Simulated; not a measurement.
From the elastic tensor of IrRu₂ to moduli and sound speeds

Theory: DFT PBE, scalar-relativistic, plane waves, PAW. Plane waves to 420 eV; Γ-centred k mesh 18×18×8; Fermi-Dirac smearing of 0.15 eV. No spin polarisation.

Space group P-3m1 (No. 164), trigonal, a = 2.708 Å, c = 6.646 Å. Ru has 9 Ru at 2.66–2.71 Å and 3 Ir at 2.74 Å; Ir has 6 Ir at 2.71 Å and 6 Ru at 2.74 Å.

It was reached by relaxing an invented guess, and it needn't be the stable form of this composition. In a metal, frequencies and elastic constants depend on the k mesh and the smearing, soft modes and shear constants most. Spin–orbit coupling is left out, which matters for heavy elements.

Relaxed-ion constants (GPa, on the Cartesian axes of the calculation):
C11 = 631.0, C12 = 183.3, C13 = 143.9, C14 = -47.0, C22 = 631.0, C23 = 143.9, C24 = 47.0, C33 = 657.1, C44 = 184.8, C55 = 184.8, C56 = -47.0, C66 = 223.8 GPa; the others vanish.

Density 15.517 g/cm³; 3 atoms in 42.20 Å³.

With S = C⁻¹: B_V = (C11+C22+C33+2(C12+C13+C23))/9, G_V = (C11+C22+C33−C12−C13−C23+3(C44+C55+C66))/15, 1/B_R = S11+S22+S33+2(S12+S13+S23), 15/G_R = 4(S11+S22+S33−S12−S13−S23)+3(S44+S55+S66); Hill is their mean. Then v_l = √((B+4G/3)/ρ), v_t = √(G/ρ), v_m = [(2/v_t³+1/v_l³)/3]^(−1/3) and Θ = (ħ/k_B)·v_m·(6π²n/V)^(1/3) for n atoms in the volume V; E = 9BG/(3B+G), ν = (3B−2G)/(2(3B+G)) and A^U = 5G_V/G_R + B_V/B_R − 6.

```
Bulk modulus, Voigt / Reuss / Hill          : 317.9 / 317.9 / 317.9 GPa
Shear modulus, Voigt / Reuss / Hill         : 215.2 / 202.1 / 208.7 GPa
Young's modulus                             : 514 GPa
Poisson ratio                               : 0.231
Pugh ratio B/G                              : 1.52 (under 1.75, the rule of thumb for brittle)
Universal anisotropy index                  : 0.32
Longitudinal and transverse sound speeds    : 6198 and 3667 m/s
Debye temperature from the mean sound speed : 501 K
```

Time and hardware: the PBE elastic-constant run behind this (3 atoms in its input) needed 7 min on one thread of Intel Xeon Gold 6455B (Sapphire Rapids), with a peak memory of 1 GiB. Command: `dft run input.yaml --threads 1 --pin off --max-ram 2560MiB --backend cpu --events-out ev --progress --plain --runs-dir out`. The host was shared, and the program was a development build.
